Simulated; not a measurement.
All numbers below come from an electronic-structure code, DFT PBE, scalar-relativistic, plane waves, PAW. All cells share a 420 eV cutoff and Γ-centred k meshes spaced at most about 0.3 Å⁻¹ (about 0.25 or finer for metals, 2π included). No spin polarisation.

The zero of energy is the elements' standard structures at the same level; no fitted shifts are applied.

All energies are static (0 K, no zero-point motion). Weakly bound directions are ill-defined at this level, which has no dispersion term (B2Te3 P2/m, BTe2 Fmmm). Spin–orbit coupling, which can matter for Te, is left out. In B3Te2 Pm-3m, BTe Fm-3m, BTe2 Fmmm an odd number of electrons in the primitive cell allows no gap without spin; a larger cell or a magnetic state could open one. The reference form of Te is held partly by dispersion forces, which this level lacks.

Other known phases may be missing, and cells that fell apart into unbonded atoms are left out.

Problem. Which compounds of B and Te are stable? The compositions tried were B6Te, B4Te, B2Te, B3Te2, BTe, B2Te3, BTe2.

Solution. Not one of these. All lie above the elements, the nearest, B4Te, by 0.360 eV/atom.
